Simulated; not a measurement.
The calculation used DFT PBE, scalar-relativistic, plane waves, PAW. Settings: cutoff 420 eV, Γ-centred meshes spaced at most about 0.3 Å⁻¹, and about 0.25 Å⁻¹ or finer for metals (2π included), Gaussian smearing. No spin polarisation.

Each guess is relaxed in cell and atoms at zero pressure, on a coarse mesh first where it starts far from rest and then on a converged one. The steps can't lower the symmetry of the start, but it can rise. Energies are static (0 K, no zero-point motion).

Two unrelaxed guesses for Ga4TeAs:

A.

```
Ga Te As
1.0
     0.00000    3.97163    3.97163
     3.97163    0.00000    3.97163
     3.97163    3.97163    0.00000
Ga Te As
4 1 1
Cartesian
  4.9672 2.9761 2.9761
  2.9761 4.9672 2.9761
  2.9761 2.9761 4.9672
  4.9672 4.9672 4.9672
  0.0000 0.0000 0.0000
  1.9858 1.9858 1.9858
```

B.

```
Ga Te As
1.0
     0.00000    3.93623    3.93623
     3.93623    0.00000    3.93623
     3.93623    3.93623    0.00000
Ga Te As
4 1 1
Direct
  0.87761 0.37413 0.37413
  0.37413 0.37413 0.37413
  0.37413 0.87761 0.37413
  0.37413 0.37413 0.87761
  0.00000 0.00000 0.00000
  0.75000 0.75000 0.75000
```

Question: Where do they end, and which end is lower?

Answer: Both fall into one structure. A: F-43m at 20.9 Å³/atom → F-43m at 21.9 Å³/atom; B: F-43m at 20.3 Å³/atom → F-43m at 21.9 Å³/atom. Conventional cell: a = 8.071 Å. Around Ga lie 6 Ga at 2.85–2.86 Å, 3 As at 3.35 Å and 3 Te at 3.35 Å; Te has 12 Ga at 3.35 Å and 4 As at 3.49 Å; around As lie 12 Ga at 3.35 Å and 4 Te at 3.49 Å.

```cif
data_structure
_symmetry_space_group_name_H-M 'F-43m'
_symmetry_Int_Tables_number 216
_cell_length_a 8.0706
_cell_length_b 8.0706
_cell_length_c 8.0706
_cell_angle_alpha 90.000
_cell_angle_beta 90.000
_cell_angle_gamma 90.000
_cell_volume 525.67
loop_
_atom_site_label
_atom_site_type_symbol
_atom_site_symmetry_multiplicity
_atom_site_Wyckoff_symbol
_atom_site_fract_x
_atom_site_fract_y
_atom_site_fract_z
_atom_site_occupancy
Ga1 Ga 16 e 0.87527 0.37527 0.87527 1
Te1 Te 4 a 0.00000 0.00000 0.00000 1
As1 As 4 d 0.25000 0.25000 0.75000 1
```

Ends held by symmetry can be saddle points. This end isn't the lowest form computed: that has space group P4/mmm (No. 123) and lies 130 meV/atom below it. Even the lowest of the cells shown lies +0.21 eV/atom against the elements. Spin–orbit coupling, which can matter for Te, is left out. An odd number of electrons in the primitive cell allows no gap without spin; a larger cell or a magnetic state could open one. Some types were kept out of the candidates beforehand, so the set may lack a known form.
